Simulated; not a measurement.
**Slab of bcc Nb (111), 5 layers**

The slab is cut from the bcc crystal, the stable phase, as relaxed on PAW files (18.05 Å³/atom), with 16 Å of vacuum and a dipole correction:

```
Nb
1.0
     4.67358    0.00000    0.00000
    -2.33679    4.04744    0.00000
     0.00000    0.00000   19.81600
Nb
5
Direct
  0.83333 0.16667 0.40372
  0.16667 0.83333 0.45186
  0.50000 0.50000 0.50000
  0.83333 0.16667 0.54814
  0.16667 0.83333 0.59628
```

All numbers are r²SCAN results (scalar-relativistic) from the program, with a Γ-centred 8×8×1 k mesh, Fermi–Dirac smearing of 0.08 eV, no spin polarisation. Methods: LAPW: all electrons, basis error target 1 meV/atom; PAW: frozen-core files, cutoff 500 eV.

The bulk energy comes from a cell in the slab's orientation on a 8×8×11 mesh. The surface energy is (E(slab) − N·E(bulk))/2A at zero smearing, the mean of both faces; thin slabs carry quantum-size effects.

The PAW files were made under PBE. The cell is 1×1, so reconstructions are forbidden, and in slabs of four or five layers the relaxations can be far larger than at a real surface.

Q: As cut, the LAPW slab lies 6.757 eV above 5 atoms of bulk. What surface energy is that?

A: Over two faces of 18.92 Å² it is 178.6 meV/Å², and times 16.02 J/m² per eV/Å² that gives γ = 2.862 J/m².

Q: What do relaxation and the other method give, and what work function comes out?

A: 

| method | γ as cut (J/m²) | γ relaxed (J/m²) | Φ as cut (eV) | Φ relaxed (eV) |
| --- | --- | --- | --- | --- |
| LAPW | 2.862 | 2.501 | 3.37 | 3.63 |
| PAW | 2.861 | 2.500 | 3.37 | 3.63 |

Q: How do the spacings between the planes relax?

A: From the bottom face up: d12 -14.7 % of 0.954 Å, d23 -11.7 % of 0.954 Å, d34 -11.7 % of 0.954 Å, d45 -14.7 % of 0.954 Å.

Q: What changes if relativity is switched off, at the same positions?

A: LAPW then gives: no gap, work function 3.63 eV.

Q: What changes if the images along the normal are cut off in place of the dipole correction?

A: LAPW then gives: no gap, work function 3.63 eV; PAW: no gap, work function 3.63 eV.

Q: A 3d core hole is made on one atom of each kind in every 1×1 cell (PAW hole dataset, neutral cell, valence without spin). What does it cost by layer?

A: layer 1 203.91 eV, layer 2 203.52 eV, layer 3 204.20 eV. Shifts between layers mean more than the absolute values, and a whole layer of holes screens otherwise than one hole.

Time and hardware: 10 timed runs behind this (inputs of 3 to 5 atoms) took 4.1 s to 2.1 min of wall time each (median 62 s), on 2 threads of Intel Xeon 6975P-C (Granite Rapids). Launch command: `dft run input.yaml --threads 2 --pin off --max-ram 4096MiB --backend cpu --events-out ev --progress --plain --runs-dir out`. The hosts were shared with other jobs. The program was a development build.
